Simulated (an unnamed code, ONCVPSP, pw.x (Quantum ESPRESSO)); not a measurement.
From atom to crystal: ONCV potential for W (Z = 74)

ONCVPSP 4.0.1.1 (patched build) input, shortened (lines: element, Z, core and valence counts, functional; n l f; lmax; l rc ep ncon nbas qcut; lloc lpopt rc5 dvloc0; l nproj debl; icmod fcfact rcfact), PBE, scalar-relativistic:

```
  W 74.00   10    4        4      upf
    1    0    2.00
    2    0    2.00
    2    1    6.00
    3    0    2.00
    3    1    6.00
    3    2   10.00
    4    0    2.00
    4    1    6.00
    4    2   10.00
    4    3   14.00
    5    0    2.00
    5    1    6.00
    5    2    4.50
    6    0    1.50
    2
    0    1.75    0.00    3    6    9.10
    1    1.90    0.00    3    6    6.80
    2    2.50    0.00    4    9    6.10
    4    5    1.60   -1.00
    0    2    2.40
    1    1    1.50
    2    1    1.40
    3    4.25    1.55
```

Atomic tests: cutoffs needed: 22 Ha and 26 Ha (the cutoffs (Ha) at which the residual kinetic energy of the hardest occupied pseudo-wave falls to 1 and 0.1 mHa per electron); ghost test: no bound ghost flagged; GHOST(+) flagged for s at 294.5 eV; largest excitation error: -9.1 meV (all-electron minus pseudo) for 5s2 5p6 5d4 6s0, out of 4 test configurations.

Crystal test: sc W in pw.x 7.5, no spin, 12³ k-points, Fermi–Dirac smearing 0.01 Ry, cutoffs 60/240 Ry. The reference is all-electron LAPW (unnamed code) with the same functional, mesh and smearing; V0 and B0 come from Birch–Murnaghan fits to the pressures at five volumes. Errors are pseudo minus all-electron; Δ is the rms difference of the E(V) curves that follow from these fits, minima aligned, over ±6 % about the mean V0. Mesh and smearing are coarse, so the numbers serve the comparison and aren't converged zero-temperature values; the lattice is a test structure that the element need not adopt.

```json
{"V (Å³/atom)": "17.612", "P all-electron (GPa)": "9.79", "P pseudo (GPa)": "4.65"}
{"V (Å³/atom)": "18.076", "P all-electron (GPa)": "3.46", "P pseudo (GPa)": "-1.27"}
{"V (Å³/atom)": "18.539", "P all-electron (GPa)": "-2.09", "P pseudo (GPa)": "-6.46"}
{"V (Å³/atom)": "19.002", "P all-electron (GPa)": "-6.95", "P pseudo (GPa)": "-11.01"}
{"V (Å³/atom)": "19.466", "P all-electron (GPa)": "-11.21", "P pseudo (GPa)": "-14.96"}
```

All-electron: a0 = 2.638 Å (V0 = 18.36 Å³/atom), B0 = 216.4 GPa.

Pseudopotential: mean pressure error (GPa): -4.41; a0 (Å): 2.619; a0 error (%): -0.71; B0 error (%): +2.4; Δ (meV/atom): 18.5. This is a poor potential for the solid.

Task: At the middle volume, how do free energy and pressure move when the wave cutoff is lowered (ecutrho kept at four times it)?

Result:

```csv
cutoff (Ry),shift of F (meV/atom),shift of P (GPa)
27,+2310.2,-60.23
36,+437.1,-18.17
48,+25.2,-1.82
```

Input at the middle volume:

```
&control
  calculation='scf', prefix='x', pseudo_dir='./', outdir='./tmp', tstress=.true., disk_io='none'
/
&system
  ibrav=0, nat=1, ntyp=1, ecutwfc=60, ecutrho=240, nbnd=15,
  occupations='smearing', smearing='fd', degauss=0.01
/
&electrons
  conv_thr=1e-09, mixing_beta=0.4, electron_maxstep=70
/
ATOMIC_SPECIES
W 1.0 W.UPF
CELL_PARAMETERS angstrom
  2.64664343 0.00000000 0.00000000
  0.00000000 2.64664343 0.00000000
  0.00000000 0.00000000 2.64664343
ATOMIC_POSITIONS crystal
W 0.0000 0.0000 0.0000
K_POINTS automatic
12 12 12 0 0 0
```

```bash
pw.x < W.scf.in > W.scf.out
```

Lines of the output:

```
Message from routine setup:
     using ibrav=0 with symmetry is DISCOURAGED, use correct ibrav instead
     lattice parameter (alat)  =       5.0014  a.u.
     unit-cell volume          =     125.1074 (a.u.)^3
     number of electrons       =        14.00
     number of Kohn-Sham states=           15
     kinetic-energy cutoff     =      60.0000  Ry
     charge density cutoff     =     240.0000  Ry
     scf convergence threshold =      1.0E-09
     Exchange-correlation= PBE
     number of k points=    84  Fermi-Dirac smearing, width (Ry)=  0.0100
     iteration #  1     ecut=    60.00 Ry     beta= 0.40
     total energy              =    -154.50613107 Ry
     estimated scf accuracy    <       0.04826632 Ry
     iteration #  2     ecut=    60.00 Ry     beta= 0.40
     total energy              =    -154.50757410 Ry
     estimated scf accuracy    <       0.00801851 Ry
     iteration #  3     ecut=    60.00 Ry     beta= 0.40
     total energy              =    -154.50820769 Ry
     estimated scf accuracy    <       0.00078042 Ry
     iteration #  4     ecut=    60.00 Ry     beta= 0.40
     total energy              =    -154.50824205 Ry
     estimated scf accuracy    <       0.00000574 Ry
     iteration #  5     ecut=    60.00 Ry     beta= 0.40
     total energy              =    -154.50824364 Ry
     estimated scf accuracy    <       0.00000059 Ry
     iteration #  6     ecut=    60.00 Ry     beta= 0.40
     total energy              =    -154.50824373 Ry
     estimated scf accuracy    <       0.00000007 Ry
     iteration #  7     ecut=    60.00 Ry     beta= 0.40
     total energy              =    -154.50824373 Ry
     estimated scf accuracy    <          7.6E-09 Ry
     iteration #  8     ecut=    60.00 Ry     beta= 0.40
     the Fermi energy is    18.5558 ev
!    total energy              =    -154.50824373 Ry
     estimated scf accuracy    <          6.3E-10 Ry
     smearing contrib. (-TS)   =      -0.00272849 Ry
     The total energy is F=E-TS. E is the sum of the following terms:
     one-electron contribution =     -27.42596467 Ry
     hartree contribution      =      20.57434152 Ry
     xc contribution           =     -36.46365869 Ry
     ewald contribution        =    -111.19023341 Ry
     convergence has been achieved in   8 iterations
          total   stress  (Ry/bohr**3)                   (kbar)     P=      -64.59
     Message from routine punch:
     Nothing written, as per user request (disk_io='none')
```

The run at the middle volume (84 k-points, 8 iterations) took about 17 s on one core of a shared host (Neoverse-N1, 64 threads, 124 GiB, load 57).
